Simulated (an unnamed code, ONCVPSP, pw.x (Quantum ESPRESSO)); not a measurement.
From atom to crystal: ONCV potential for P (Z = 15)

* Element: P
* Generator: ONCVPSP 4.0.1.1 (patched build)
* Type: optimised norm-conserving Vanderbilt (ONCV)
* Functional: PBE
* Relativity: scalar-relativistic
* Frozen core: [Ne]
* Valence charge: 5
* Reference configuration: 3s1 3p4
* Partial waves: 3s: rc 1.70 bohr, ncon 4, nbas 9, qcut 4.6 1/bohr, 2 projectors, debl 1 Ha; 3p: rc 1.55 bohr, ncon 4, nbas 8, qcut 4.6 1/bohr, 2 projectors, debl 3.7 Ha
* Local potential: polynomial inside 1.00 bohr (lpopt 5, dvloc0 -1 Ha)
* Core correction: none

Crystal test: bcc P in pw.x 7.5, no spin, 15³ k-points, Fermi–Dirac smearing 0.01 Ry, cutoffs 60/240 Ry. The lattice is a test structure that the element need not adopt, and mesh and smearing are coarse.

pw.x input:

```
&control
  calculation='scf', prefix='x', pseudo_dir='./', outdir='./tmp', tstress=.true., disk_io='none'
/
&system
  ibrav=0, nat=1, ntyp=1, ecutwfc=60, ecutrho=240, nbnd=9,
  occupations='smearing', smearing='fd', degauss=0.01
/
&electrons
  conv_thr=1e-09, mixing_beta=0.4, electron_maxstep=70
/
ATOMIC_SPECIES
P 1.0 P.UPF
CELL_PARAMETERS angstrom
  -1.52934798 1.52934798 1.52934798
  1.52934798 -1.52934798 1.52934798
  1.52934798 1.52934798 -1.52934798
ATOMIC_POSITIONS crystal
P 0.0000 0.0000 0.0000
K_POINTS automatic
15 15 15 0 0 0
```

```bash
pw.x < P.scf.in > P.scf.out
```

Task: How does the run end?

Result: It converges; the pressure is 1.33 GPa against -0.58 GPa from all-electron LAPW. This is a poor potential for the solid. The log shows:

```
     number of electrons       =         5.00
     number of Kohn-Sham states=            9
     kinetic-energy cutoff     =      60.0000  Ry
     charge density cutoff     =     240.0000  Ry
     scf convergence threshold =      1.0E-09
     Exchange-correlation= PBE
     number of k points=   120  Fermi-Dirac smearing, width (Ry)=  0.0100
     iteration #  1     ecut=    60.00 Ry     beta= 0.40
     total energy              =     -13.14561091 Ry
     estimated scf accuracy    <       0.00192494 Ry
     iteration #  2     ecut=    60.00 Ry     beta= 0.40
     total energy              =     -13.14556878 Ry
     estimated scf accuracy    <       0.00059928 Ry
     iteration #  3     ecut=    60.00 Ry     beta= 0.40
     total energy              =     -13.14559723 Ry
     estimated scf accuracy    <       0.00000682 Ry
     iteration #  4     ecut=    60.00 Ry     beta= 0.40
     total energy              =     -13.14559780 Ry
     estimated scf accuracy    <       0.00000008 Ry
     iteration #  5     ecut=    60.00 Ry     beta= 0.40
     total energy              =     -13.14559783 Ry
     estimated scf accuracy    <          7.1E-09 Ry
     iteration #  6     ecut=    60.00 Ry     beta= 0.40
     total energy              =     -13.14559783 Ry
     estimated scf accuracy    <          1.9E-09 Ry
     iteration #  7     ecut=    60.00 Ry     beta= 0.40
     the Fermi energy is    11.2747 ev
!    total energy              =     -13.14559783 Ry
     estimated scf accuracy    <          8.4E-11 Ry
     smearing contrib. (-TS)   =      -0.00214989 Ry
     The total energy is F=E-TS. E is the sum of the following terms:
     one-electron contribution =       5.75465187 Ry
     hartree contribution      =       0.21189054 Ry
     xc contribution           =      -3.36962720 Ry
     ewald contribution        =     -15.74036315 Ry
     convergence has been achieved in   7 iterations
          total   stress  (Ry/bohr**3)                   (kbar)     P=       13.28
     Message from routine punch:
     Nothing written, as per user request (disk_io='none')
```

Cost: one of the runs behind this, made with ONCVPSP, took 2.3 s of wall time on one thread of Arm Neoverse V2. Command: `oncvpsp.x < P.dat > P.out`. The host was shared, so the time is rough.
